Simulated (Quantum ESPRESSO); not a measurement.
**The valence band of CdSe as photoemission sees it**

Aim: the valence spectrum of CdSe from He I to hard X-rays, and which orbitals make each feature. Spin–orbit coupling is left out of the bands throughout.

Program: Quantum ESPRESSO 7.5. Level of theory: DFT, PBEsol, plane waves, ultrasoft GBRV pseudopotentials, scalar-relativistic. Results are calculated unless marked as measured.

### Step 1. The structure

It takes space group F-43m (No. 216, cubic). Conventional cell: a = 6.141 Å, b = 6.141 Å, c = 6.141 Å, α = 90.00°, β = 90.00°, γ = 90.00°. Cd has 4 Se at 2.66 Å nearest. Se has 4 Cd at 2.66 Å nearest. Farther neighbours and most contacts between anions are not listed.

### Step 2. The base run: self-consistent run

First the self-consistent run; potential, DOS and bands follow from it in later steps.

The input, scf.in:

```
&control
  calculation = 'scf'
  prefix = 'pes'
  outdir = './tmp'
  pseudo_dir = './pp'
  tprnfor = .true.
  tstress = .true.
/
&system
  ibrav = 0
  nat = 2
  ntyp = 2
  ecutwfc = 40.0
  ecutrho = 200.0
  occupations = 'smearing'
  nbnd = 17
  smearing = 'fd'
  degauss = 0.00147
/
&electrons
  conv_thr = 1.2e-08
  mixing_beta = 0.5
  electron_maxstep = 120
/
ATOMIC_SPECIES
Cd 112.4140 cd_pbesol_v1.uspp.F.UPF
Se 78.9710 se_pbesol_v1.uspp.F.UPF
CELL_PARAMETERS angstrom
 0.000000000 3.070271199 3.070271199
 3.070271199 0.000000000 3.070271199
 3.070271199 3.070271199 0.000000000
ATOMIC_POSITIONS crystal
Cd 0.000000000 0.000000000 0.000000000
Se 0.250000000 0.250000000 0.250000000
K_POINTS automatic
8 8 8 0 0 0
```

On the command line:

```sh
$ OMP_NUM_THREADS=1 mpirun -n 4 pw.x -nk 4 -in scf.in > scf.out
```

The log of the run:

```text
Program PWSCF v.7.5 starts

     This program is part of the open-source Quantum ESPRESSO suite
     for quantum simulation of materials; please cite
         "P. Giannozzi et al., J. Phys.:Condens. Matter 21 395502 (2009);
         "P. Giannozzi et al., J. Phys.:Condens. Matter 29 465901 (2017);
         "P. Giannozzi et al., J. Chem. Phys. 152 154105 (2020);
          URL
     in publications or presentations arising from this work. More details at

     Parallel version (MPI & OpenMP), running on       4 processor cores
     Number of MPI processes:                 4
     Threads/MPI process:                     1

     MPI processes distributed on     1 nodes
     267531 MiB available memory on the printing compute node when the environment starts

     Current dimensions of program PWSCF are:
     Max number of different atomic species (ntypx) = 10
     Max number of k-points (npk) =  40000
     Max angular momentum in pseudopotentials (lmaxx) =  4
     Message from routine setup:
     using ibrav=0 with symmetry is DISCOURAGED, use correct ibrav instead

     K-points division:     npool     =       4
     Subspace diagonalization in iterative solution of the eigenvalue problem:
     a serial algorithm will be used

     G-vector sticks info
     --------------------
     sticks:   dense  smooth     PW     G-vecs:    dense   smooth      PW
     Sum         925     745    223                18643    13371    2229

     Using Slab Decomposition

     bravais-lattice index     =            0
     lattice parameter (alat)  =       8.2052  a.u.
     unit-cell volume          =     390.6221 (a.u.)^3
     number of atoms/cell      =            2
     number of atomic types    =            2
     number of electrons       =        18.00
     number of Kohn-Sham states=           17
     kinetic-energy cutoff     =      40.0000  Ry
     charge density cutoff     =     200.0000  Ry
     scf convergence threshold =      1.2E-08
     mixing beta               =       0.5000
     number of iterations used =            8  plain     mixing
     Exchange-correlation= SLA  PW   PSX  PSC
                           (   1   4  10   8   0   0   0)

     celldm(1)=   8.205227  celldm(2)=   0.000000  celldm(3)=   0.000000
     celldm(4)=   0.000000  celldm(5)=   0.000000  celldm(6)=   0.000000

     crystal axes: (cart. coord. in units of alat)
               a(1) = (   0.000000   0.707107   0.707107 )
               a(2) = (   0.707107   0.000000   0.707107 )
               a(3) = (   0.707107   0.707107   0.000000 )

     reciprocal axes: (cart. coord. in units 2 pi/alat)
               b(1) = ( -0.707107  0.707107  0.707107 )
               b(2) = (  0.707107 -0.707107  0.707107 )
               b(3) = (  0.707107  0.707107 -0.707107 )

     PseudoPot. # 1 for Cd read from file:
     ./pp/cd_pbesol_v1.uspp.F.UPF
     Pseudo is Ultrasoft + core correction, Zval = 12.0
     Generated by new atomic code, or converted to UPF format
     Using radial grid of  889 points,  6 beta functions with:
                l(1) =   0
                l(2) =   0
                l(3) =   1
                l(4) =   1
                l(5) =   2
                l(6) =   2
     Q(r) pseudized with  6 coefficients,  rinner =    1.000   1.000   1.000
                                                       1.000   1.000

     PseudoPot. # 2 for Se read from file:
     ./pp/se_pbesol_v1.uspp.F.UPF
     Pseudo is Ultrasoft + core correction, Zval =  6.0
     Generated by new atomic code, or converted to UPF format
     Using radial grid of  877 points,  6 beta functions with:
                l(1) =   0
                l(2) =   0
                l(3) =   1
                l(4) =   1
                l(5) =   2
                l(6) =   2
     Q(r) pseudized with  8 coefficients,  rinner =    1.300   1.300   1.300
                                                       1.300   1.300

     atomic species   valence    mass     pseudopotential
     Cd               12.00   112.41400     Cd( 1.00)
     Se                6.00    78.97100     Se( 1.00)

     24 Sym. Ops. (no inversion) found

   Cartesian axes

     site n.     atom                  positions (alat units)
         1        Cd     tau(   1) = (   0.0000000   0.0000000   0.0000000  )
         2        Se     tau(   2) = (   0.3535534   0.3535534   0.3535534  )

     number of k points=    29  Fermi-Dirac smearing, width (Ry)=  0.0015
                       cart. coord. in units 2pi/alat
        k(    1) = (   0.0000000   0.0000000   0.0000000), wk =   0.0039062
        k(    2) = (   0.0883883   0.0883883  -0.0883883), wk =   0.0312500
        k(    3) = (   0.1767767   0.1767767  -0.1767767), wk =   0.0312500
        k(    4) = (   0.2651650   0.2651650  -0.2651650), wk =   0.0312500
        k(    5) = (  -0.3535534  -0.3535534   0.3535534), wk =   0.0156250
        k(    6) = (   0.1767767   0.0000000   0.0000000), wk =   0.0234375
        k(    7) = (   0.2651650   0.0883883  -0.0883883), wk =   0.0937500
        k(    8) = (   0.3535534   0.1767767  -0.1767767), wk =   0.0937500
        k(    9) = (  -0.2651650  -0.4419417   0.4419417), wk =   0.0937500
        k(   10) = (  -0.1767767  -0.3535534   0.3535534), wk =   0.0937500
        k(   11) = (  -0.0883883  -0.2651650   0.2651650), wk =   0.0937500
        k(   12) = (   0.0000000  -0.1767767   0.1767767), wk =   0.0468750
        k(   13) = (   0.3535534   0.0000000   0.0000000), wk =   0.0234375
        k(   14) = (   0.4419417   0.0883883  -0.0883883), wk =   0.0937500
        k(   15) = (  -0.1767767  -0.5303301   0.5303301), wk =   0.0937500
        k(   16) = (  -0.0883883  -0.4419417   0.4419417), wk =   0.0937500
[...]
k(   22) = (   0.3535534   0.1767767   0.0000000), wk =   0.0937500
        k(   23) = (  -0.2651650  -0.4419417   0.6187184), wk =   0.1875000
        k(   24) = (  -0.1767767  -0.3535534   0.5303301), wk =   0.0937500
        k(   25) = (  -0.1767767  -0.5303301   0.7071068), wk =   0.0937500
        k(   26) = (  -0.0883883  -0.4419417   0.6187184), wk =   0.1875000
        k(   27) = (   0.0000000  -0.3535534   0.5303301), wk =   0.0937500
        k(   28) = (  -0.7071068   0.1767767  -0.0000000), wk =   0.0468750
        k(   29) = (  -0.7071068   0.3535534   0.0000000), wk =   0.0234375

     Dense  grid:    18643 G-vectors     FFT dimensions: (  40,  40,  40)

     Smooth grid:    13371 G-vectors     FFT dimensions: (  36,  36,  36)

     Estimated max dynamical RAM per process >      34.16 MB

     Estimated total dynamical RAM >     122.98 MB

[...]
estimated scf accuracy    <       0.00974202 Ry

     iteration #  3     ecut=    40.00 Ry     beta= 0.50
     Davidson diagonalization with overlap
     ethr =  5.41E-05,  avg # of iterations =  3.0

     negative rho (up, down):  2.313E-02 0.000E+00

     total cpu time spent up to now is        2.2 secs

     total energy              =    -157.87077324 Ry
     estimated scf accuracy    <       0.00085998 Ry

     iteration #  4     ecut=    40.00 Ry     beta= 0.50
     Davidson diagonalization with overlap
     ethr =  4.78E-06,  avg # of iterations =  4.0

     negative rho (up, down):  2.315E-02 0.000E+00

     total cpu time spent up to now is        2.6 secs

     total energy              =    -157.87085446 Ry
     estimated scf accuracy    <       0.00002799 Ry

     iteration #  5     ecut=    40.00 Ry     beta= 0.50
     Davidson diagonalization with overlap
     ethr =  1.56E-07,  avg # of iterations =  5.0

     negative rho (up, down):  2.318E-02 0.000E+00

     total cpu time spent up to now is        3.2 secs

     total energy              =    -157.87088594 Ry
     estimated scf accuracy    <       0.00000115 Ry

     iteration #  6     ecut=    40.00 Ry     beta= 0.50
     Davidson diagonalization with overlap
     ethr =  6.36E-09,  avg # of iterations =  4.3

     negative rho (up, down):  2.319E-02 0.000E+00

     total cpu time spent up to now is        3.7 secs

     total energy              =    -157.87088667 Ry
     estimated scf accuracy    <       0.00000016 Ry

     iteration #  7     ecut=    40.00 Ry     beta= 0.50
     Davidson diagonalization with overlap
     ethr =  8.78E-10,  avg # of iterations =  3.7

     negative rho (up, down):  2.320E-02 0.000E+00

     total cpu time spent up to now is        4.2 secs

     End of self-consistent calculation

          k = 0.0000 0.0000 0.0000 (  1687 PWs)   bands (ev):

    -7.6425  -2.9588  -2.9588  -2.9588  -2.6065  -2.6065   4.8491   4.8491
     4.8491   5.2471  10.6853  10.6853  10.6853  14.3046  15.9138  15.9138
    16.7202

          k = 0.0884 0.0884-0.0884 (  1684 PWs)   bands (ev):

    -7.5909  -2.9426  -2.9426  -2.9134  -2.6074  -2.6074   3.6085   4.7270
     4.7270   6.2855  10.4509  10.8832  10.8832  15.0394  15.0982  15.0983
    16.2289

          k = 0.1768 0.1768-0.1768 (  1657 PWs)   bands (ev):

    -7.4644  -2.9073  -2.9073  -2.7599  -2.6045  -2.6045   2.1972   4.4574
     4.4574   6.9724  10.6382  11.1975  11.1975  14.7248  14.8388  14.8388
    17.8857

          k = 0.2652 0.2652-0.2652 (  1667 PWs)   bands (ev):

    -7.3359  -2.8794  -2.8794  -2.5926  -2.5926  -2.5021   1.0391   4.2143
     4.2143   7.0955  11.2467  11.2467  11.5237  14.4174  15.6756  15.6756
    18.7147

          k =-0.3536-0.3536 0.3536 (  1676 PWs)   bands (ev):

    -7.2823  -2.8705  -2.8705  -2.5845  -2.5845  -2.3357   0.5452   4.1195
     4.1195   7.0795  11.2066  11.2066  12.0240  14.6014  16.7942  16.7943
    17.5901

          k = 0.1768 0.0000 0.0000 (  1683 PWs)   bands (ev):

    -7.5737  -2.9271  -2.9271  -2.9190  -2.6171  -2.5984   3.5647   4.5201
     4.5201   6.6440   9.9767  11.1669  11.1669  13.9425  15.5234  16.0363
    17.2330

          k = 0.2652 0.0884-0.0884 (  1670 PWs)   bands (ev):

    -7.4724  -2.9034  -2.8893  -2.8085  -2.6188  -2.5909   2.5314   4.2076
     4.2413   7.3989   9.7658  11.4177  11.6173  13.5609  15.7816  16.0648
    17.5695

          k = 0.3536 0.1768-0.1768 (  1671 PWs)   bands (ev):

    -7.3447  -2.8757  -2.8573  -2.6523  -2.5822  -2.5349   1.3963   3.8812
     3.9775   7.7143  10.3169  11.3815  11.7484  14.3427  15.7090  16.2771
    18.7013

          k =-0.2652-0.4419 0.4419 (  1673 PWs)   bands (ev):

[...]
17.5635

          k =-0.1768-0.3536 0.3536 (  1668 PWs)   bands (ev):

[...]
17.6337

          k =-0.0884-0.2652 0.2652 (  1663 PWs)   bands (ev):

[...]
18.2158

          k = 0.0000-0.1768 0.1768 (  1683 PWs)   bands (ev):

[...]
17.0753

          k = 0.3536 0.0000 0.0000 (  1700 PWs)   bands (ev):

[...]
18.7172

          k = 0.4419 0.0884-0.0884 (  1670 PWs)   bands (ev):

[...]
18.9851

          k =-0.1768-0.5303 0.5303 (  1667 PWs)   bands (ev):

[...]
17.8467

          k =-0.0884-0.4419 0.4419 (  1664 PWs)   bands (ev):

[...]
18.8647

          k = 0.0000-0.3536 0.3536 (  1658 PWs)   bands (ev):

[...]
k = 0.5303-0.0000 0.0000 (  1672 PWs)   bands (ev):

[...]
k =-0.0884-0.6187 0.6187 (  1671 PWs)   bands (ev):

[...]
k = 0.0000-0.5303 0.5303 (  1666 PWs)   bands (ev):

[...]
k =-0.7071 0.0000 0.0000 (  1660 PWs)   bands (ev):

[...]
k = 0.3536 0.1768 0.0000 (  1668 PWs)   bands (ev):

[...]
17.7882

          k =-0.2652-0.4419 0.6187 (  1663 PWs)   bands (ev):

[...]
17.7405

          k =-0.1768-0.3536 0.5303 (  1676 PWs)   bands (ev):

[...]
17.6902

          k =-0.1768-0.5303 0.7071 (  1662 PWs)   bands (ev):

[...]
18.6801

          k =-0.0884-0.4419 0.6187 (  1671 PWs)   bands (ev):

    -7.1861  -2.8028  -2.7736  -2.6565  -2.5862  -2.2057   0.9221   2.5510
     3.1862   8.9845   9.8523  11.5566  13.1222  14.2222  16.7737  17.7245
    18.7597

          k = 0.0000-0.3536 0.5303 (  1665 PWs)   bands (ev):

    -7.2030  -2.8151  -2.7909  -2.6375  -2.5983  -2.2292   0.9740   2.4697
     3.4325   9.0844  10.2125  11.0546  13.2174  13.8914  15.8440  18.5370
    18.8894

          k =-0.7071 0.1768-0.0000 (  1670 PWs)   bands (ev):

    -7.1690  -2.7812  -2.7496  -2.6844  -2.5681  -2.2153   0.8760   2.8582
     2.8634   8.6210   9.0168  13.0287  13.0519  14.9419  17.4818  17.6246
    17.7759

          k =-0.7071 0.3536 0.0000 (  1648 PWs)   bands (ev):

    -7.1693  -2.7834  -2.7788  -2.6391  -2.6020  -2.1593   0.9265   2.6749
     2.6971   9.6938   9.9569  11.1412  12.3154  15.0777  17.2488  17.6939
    17.8373

     the Fermi energy is     5.0592 ev

!    total energy              =    -157.87088672 Ry
     estimated scf accuracy    <          5.4E-10 Ry
     smearing contrib. (-TS)   =      -0.00000001 Ry
     internal energy E=F+TS    =    -157.87088670 Ry

     The total energy is F=E-TS. E is the sum of the following terms:
     one-electron contribution =     -42.52511057 Ry
     hartree contribution      =      34.16522384 Ry
     xc contribution           =     -68.43908142 Ry
     ewald contribution        =     -81.07191856 Ry

     convergence has been achieved in   7 iterations

     negative rho (up, down):  2.320E-02 0.000E+00

     Forces acting on atoms (cartesian axes, Ry/au):

     atom    1 type  1   force =    -0.00000000    0.00000000    0.00000000
     atom    2 type  2   force =    -0.00000000    0.00000000    0.00000000

     Total force =     0.000000     Total SCF correction =     0.000000

     Computing stress (Cartesian axis) and pressure

     negative rho (up, down):  2.320E-02 0.000E+00
          total   stress  (Ry/bohr**3)                   (kbar)     P=      -14.00
  -0.00009519   0.00000000   0.00000000          -14.00        0.00        0.00
   0.00000000  -0.00009519   0.00000000            0.00      -14.00        0.00
   0.00000000   0.00000000  -0.00009519            0.00        0.00      -14.00

     XML data file, charge density, pseudopotentials, collected wavefunctions

     Called by init_run:

     Called by electrons:

     Called by c_bands:

     Called by *egterg:

     Called by h_psi:
                                        0.00s GPU  (     306 calls)

     General routines

     Parallel routines

=------------------------------------------------------------------------------=
   JOB DONE.
=------------------------------------------------------------------------------=
```

Run time: 5.2 s. Hardware: 4 MPI ranks of Arm Neoverse V2, shared host.

This step gave:

```yaml
free_energy: -2147.9428 eV
fermi_energy: 5.059 eV
pressure: -1.4 GPa
gap_on_the_k_mesh: 0.3980 eV
```

At this level the gap is 0.40 eV on the k-mesh of the self-consistent run, which can miss the band edges.

[end of part 1 of 10]

[Logs are printed without paths, hosts, clocks, repeated set-up lines and the standing remarks that a program may print on its own settings, such as how far it seeks lower states.]

[Hosts, paths, dates, database ids (printed as entryN), source tags and the programs' standing remarks are cut or masked in the printed files.]

[Maps of the electrostatic potential energy from the unnamed code leave out the sawtooth potential of an applied field or a dipole correction, so their vacuum need not be flat; work functions include it.]

[Peak lists hold at most the 14 tallest peaks of each spectrum; further lines can be left out.]
